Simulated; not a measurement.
BiOCl, PbFCl type at its r2SCAN+rVV10 geometry, run in a PAW code at 4 levels of theory. Spin-unpolarised throughout. Whether this structure exists isn't addressed.

The LDA input:
```yaml
crystal:
  lattice:
    - [3.88674575, 0.0, 0.0]
    - [0.0, 3.88674575, 0.0]
    - [0.0, 0.0, 7.3751412981]
  atoms:
    - { symbol: O, position: [0.5, 0.5, 0.0] }
    - { symbol: O, position: [0.0, 0.0, 0.0] }
    - { symbol: Bi, position: [0.5, 0.0, 0.8299815301] }
    - { symbol: Bi, position: [0.0, 0.5, 0.1700184699] }
    - { symbol: Cl, position: [0.5, 0.0, 0.3508335501] }
    - { symbol: Cl, position: [0.0, 0.5, 0.6491664499] }
kpoints:
  mp_grid: { grid: [6, 6, 4] }
  band_path:
    path:
      - [0.0, 0.0, 0.0]
      - [0.0, 0.5, 0.0]
      - [0.5, 0.5, 0.0]
      - [0.0, 0.0, 0.5]
      - [0.0, 0.5, 0.5]
      - [0.5, 0.5, 0.5]
      - [0.0, 0.411458, -0.5]
    npoints: 1
hamiltonian:
  xc: lda
scf:
  occupations: { method: fixed }
  n_extra_bands: 5
output:
  forces: true
  stress: true
  eigenvalues: true
  write_density: true
  write_potential: true
  elf: true
  volumetric_format: npy
```

Main results, then, where recorded, the levels near the gap in eV from the Fermi energy (columns number the bands from 0), one row a point of the path (Γ, X, M, Z, R, A, Z–R (0.82)):
```
Crystal: 6 atoms, lattice volume = 111.415 Å³
Symmetry: 16 space group operations
Space group: P4/nmm (ITA 129)
```
```
Basis set: ecut = 420 eV, 2185 PW (Γ)
k-points: 30 of 144
SCF converged after 7 iterations
Free energy (F): -27373.162165 eV
Fermi energy:    7.473162 eV
--- Forces (eV/Å), atoms counted from 1 ---
  atom   1  O       0.00000      0.00000      0.00000
  atom   2  O       0.00000      0.00000      0.00000
  atom   3  Bi      0.00000      0.00000      0.07320
  atom   4  Bi      0.00000      0.00000    -0.07320
  atom   5  Cl      0.00000      0.00000    -0.09515
  atom   6  Cl      0.00000      0.00000      0.09515
--- Stress (GPa, compression-positive) ---
       -3.325617       0.000000       0.000000
        0.000000      -3.325617       0.000000
        0.000000       0.000000      -2.696628
  P = ⅓ Tr σ = -3.1160 GPa (-31.160 kbar)
```
```tsv
band_23	band_24	band_25	band_26	band_27	band_28	band_29	band_30
-1.347	-0.999	-0.999	-0.884	-0.760	3.028	3.696	5.297
-0.936	-0.838	-0.838	-0.029	-0.029	4.554	4.554	5.176
-0.873	-0.646	-0.646	-0.627	-0.627	4.089	4.089	5.771
-1.247	-0.708	-0.708	-0.349	-0.295	2.535	2.876	5.301
-0.961	-0.649	-0.649	-0.010	-0.010	4.354	4.354	5.258
-1.727	-1.306	-1.306	-0.627	-0.627	4.501	4.501	5.991
-0.831	-0.660	-0.645	-0.231	0.066	4.345	4.592	5.179
```

The LDA gap is indirect, 2.47 eV (Z–R (0.82 of the way from Z) to Z), below the direct gap of 2.83 eV at Z.

r2SCAN. Against the first input these blocks differ (the band path and keys that only write files left aside):
```yaml
hamiltonian:
  xc: r2scan
```

```
Basis set: ecut = 500 eV, 2803 PW (Γ)
k-points: 30 of 144
SCF converged after 7 iterations
Free energy (F): -28129.590023 eV
Fermi energy:    7.537946 eV
--- Forces (eV/Å), atoms counted from 1 ---
  atom   1  O       0.00000      0.00000      0.00000
  atom   2  O       0.00000      0.00000      0.00000
  atom   3  Bi      0.00000      0.00000      0.00254
  atom   4  Bi      0.00000      0.00000    -0.00254
  atom   5  Cl      0.00000      0.00000    -0.00108
  atom   6  Cl      0.00000      0.00000      0.00108
--- Stress (GPa, compression-positive) ---
        1.268135       0.000000       0.000000
        0.000000       1.268135       0.000000
        0.000000       0.000000       1.299088
  P = ⅓ Tr σ = 1.2785 GPa (12.785 kbar)
```
```tsv
band_23	band_24	band_25	band_26	band_27	band_28	band_29	band_30
-1.485	-1.123	-1.123	-0.934	-0.736	3.597	4.255	5.916
-1.085	-0.958	-0.958	-0.037	-0.037	5.162	5.162	5.781
-1.002	-0.758	-0.758	-0.719	-0.719	4.658	4.658	6.449
-1.355	-0.852	-0.852	-0.395	-0.384	3.076	3.552	5.931
-1.108	-0.751	-0.751	-0.035	-0.035	4.973	4.973	5.861
-1.830	-1.425	-1.425	-0.719	-0.719	5.038	5.038	6.646
-0.981	-0.774	-0.737	-0.267	0.054	4.979	5.195	5.783
```

The r2SCAN gap is indirect, 3.02 eV (Z–R (0.82 of the way from Z) to Z), below the direct gap of 3.46 eV at Z. At this geometry r2SCAN finds +1.28 GPa, compression counted positive: its own equilibrium volume is larger.

Q: In the first input these blocks are replaced (the band path and keys that only write files left aside):
```yaml
kpoints:
  mp_grid: { grid: [4, 4, 2] }
hamiltonian:
  xc: hse06
```
What comes out?

A:
```
Basis set: ecut = 420 eV, 2185 PW (Γ)
k-points: 12 of 32
Exchange kernel: α = 0.2500, screened, ω = 0.2079 Å⁻¹, Wigner–Seitz truncation, v(0) = 1029.7976 eV·Å³, q-mesh 4×4×2
hybrid outer 1: dexx = +2.191e-2 eV, tail = 7.93e-5 eV
hybrid outer 2: dexx = +1.654e-6 eV, tail = 2.06e-8 eV, Δε = 3.92e-3 eV, ΔF = 1.77e-3 eV/Å
hybrid SCF converged: 2 outer / 12 inner (+3 warm-up)
Free energy (F): -28097.426360 eV
Fermi energy:    7.060723 eV
--- Forces (eV/Å), atoms counted from 1 ---
  atom   1  O       0.00000      0.00000      0.00000
  atom   2  O       0.00000      0.00000      0.00000
  atom   3  Bi      0.00000      0.00000      0.21467
  atom   4  Bi      0.00000      0.00000    -0.21467
  atom   5  Cl      0.00000      0.00000    -0.05161
  atom   6  Cl      0.00000      0.00000      0.05161
--- Stress (GPa, compression-positive) ---
        0.226705       0.000000       0.000000
        0.000000       0.226705       0.000000
        0.000000       0.000000       0.744551
  P = ⅓ Tr σ = 0.3993 GPa (3.993 kbar)
```
```tsv
band_23	band_24	band_25	band_26	band_27	band_28	band_29	band_30
-1.614	-1.244	-1.244	-1.067	-0.773	4.203	4.898	6.602
-1.179	-1.097	-1.097	0.000	0.000	5.781	5.781	6.465
-1.131	-0.920	-0.920	-0.839	-0.839	5.279	5.279	7.182
-1.572	-0.938	-0.938	-0.463	-0.440	3.676	4.140	6.620
-1.200	-0.864	-0.864	-0.005	-0.005	5.574	5.574	6.552
-2.023	-1.576	-1.576	-0.920	-0.920	5.673	5.673	7.432
-1.068	-0.897	-0.841	-0.265	0.097	5.572	5.817	6.471
```
The HSE06 gap is indirect, 3.58 eV (Z–R (0.82 of the way from Z) to Z), below the direct gap of 4.12 eV at Z. With the atoms held, the mean pressure is +0.4 GPa (compression positive). (The program warns that its thresholds are loose for a hybrid's stress.)

Q: Another run on the same cell gave
```
Basis set: ecut = 420 eV, 2185 PW (Γ)
k-points: 12 of 32
hybrid outer 1: dexx = +9.502e-3 eV, tail = 1.64e-5 eV
hybrid outer 2: dexx = +2.403e-7 eV, tail = 4.76e-9 eV, Δε = 1.69e-3 eV, ΔF = 1.98e-3 eV/Å
hybrid SCF converged: 2 outer / 12 inner (+3 warm-up)
Free energy (F): -28090.991043 eV
Fermi energy:    7.070763 eV
--- Forces (eV/Å), atoms counted from 1 ---
  atom   1  O       0.00000      0.00000      0.00000
  atom   2  O       0.00000      0.00000      0.00000
  atom   3  Bi      0.00000      0.00000      0.02195
  atom   4  Bi      0.00000      0.00000    -0.02195
  atom   5  Cl      0.00000      0.00000    -0.01280
  atom   6  Cl      0.00000      0.00000      0.01280
--- Stress (GPa, compression-positive) ---
        1.481546       0.000000       0.000000
        0.000000       1.481546       0.000000
        0.000000       0.000000       1.767738
  P = ⅓ Tr σ = 1.5769 GPa (15.769 kbar)
```
```tsv
band_23	band_24	band_25	band_26	band_27	band_28	band_29	band_30
-1.548	-1.181	-1.181	-1.019	-0.762	4.313	5.015	6.697
-1.123	-1.032	-1.032	0.000	0.000	5.888	5.888	6.561
-1.063	-0.822	-0.822	-0.790	-0.790	5.389	5.389	7.249
-1.465	-0.885	-0.885	-0.425	-0.408	3.795	4.244	6.712
-1.145	-0.804	-0.804	-0.003	-0.003	5.682	5.682	6.646
-1.937	-1.512	-1.512	-0.822	-0.822	5.786	5.786	7.489
-1.014	-0.835	-0.785	-0.259	0.098	5.676	5.926	6.566
```
Which level of theory and mesh gave it?

A: It is DDH-PBE0, judged by the exchange loop and the size of the gap (a near hybrid could fit too), on 4×4×2; the blocks that differ from the first input, but for the band path:
```yaml
crystal:
  host: atoms
kpoints:
  mp_grid: { grid: [4, 4, 2] }
hamiltonian:
  xc:
    exchange: pbe
    correlation: pbe
    exx: { coeff: inverse_dielectric }
```
The DDH-PBE0 gap is indirect, 3.70 eV (Z–R (0.82 of the way from Z) to Z), below the direct gap of 4.20 eV at Z. With the atoms held, the mean pressure is +1.6 GPa (compression positive). (The program warns that its thresholds are loose for a hybrid's stress.)

Small level splittings and stresses of the hybrids carry the error of their coarser meshes.

Totals of different functionals can't be compared.

Spin-orbit coupling is left out; in compounds of Pb, Bi, Tl or Hg it can lower a gap by up to about 1 eV, split its edges or invert the bands.

The meshes of the hybrids are coarse, so their gaps aren't converged to the digits shown.

Cost: 8 timed runs behind this (inputs of 6 atoms) needed 2.5 to 53 s of wall time each (median 25 s), on 4 threads of Arm Neoverse V1. Of these: LDA single point, 2.5 s; PBE band structure, 3.7 s; r2SCAN single point, 5.1 s; r2SCAN+rVV10 relaxation, 36 s; HSE06 single point, 39 s. Launch command: `dft run input.yaml --threads 4 --pin off --max-ram 7372MiB --backend cpu --events-out ev --progress --plain --runs-dir out`. This isn't a like-for-like benchmark. The machines were shared with other jobs. The program was a development build.
